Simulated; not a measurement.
Computed with DFT PBE, scalar-relativistic, plane waves, PAW. All cells share a 420 eV cutoff and Γ-centred k meshes spaced at most about 0.3 Å⁻¹ (about 0.25 or finer for metals, 2π included). No spin polarisation.

These are static total energies at zero pressure.

Compare these two cells of MoW, each relaxed at this level.

A.

```xyz
4
Lattice="0.0000 3.1724 3.1724 3.1724 0.0000 3.1724 3.1724 3.1724 0.0000" Properties=species:S:1:pos:R:3 pbc="T T T"
Mo    3.1724    3.1724    3.1724
Mo    4.7586    4.7586    4.7586
W     0.0000    0.0000    0.0000
W     1.5862    1.5862    1.5862
```

B.

```xyz
2
Lattice="3.1717 0.0000 0.0000 0.0000 3.1717 0.0000 0.0000 0.0000 3.1717" Properties=species:S:1:pos:R:3 pbc="T T T"
Mo    1.5859    1.5859    1.5859
W     0.0000    0.0000    0.0000
```

**Question.** Which is lower in energy, and by how much?

**Answer.** B is lower, by 7 meV/atom. A has the NaTl (B32) type, space group Fd-3m (No. 227), 16.0 Å³/atom and no gap on its mesh; B has the caesium chloride type, space group Pm-3m (No. 221), 16.0 Å³/atom and no gap. In A, Mo has 4 Mo at 2.75 Å, 4 W at 2.75 Å and 6 W at 3.17 Å; W is surrounded by 4 Mo at 2.75 Å, 4 W at 2.75 Å and 6 Mo at 3.17 Å. In B, around Mo lie 8 W at 2.75 Å and 6 Mo at 3.17 Å; W is surrounded by 8 Mo at 2.75 Å and 6 W at 3.17 Å. Both come from invented guesses. Shaken at random and relaxed again, B came back. Checks on B: no imaginary mode at Γ (other wave vectors untested).

For metals, differences of a few meV/atom aren't resolved. These runs have no spin–orbit coupling, which can matter for W. Cells without such a test can be saddle points.
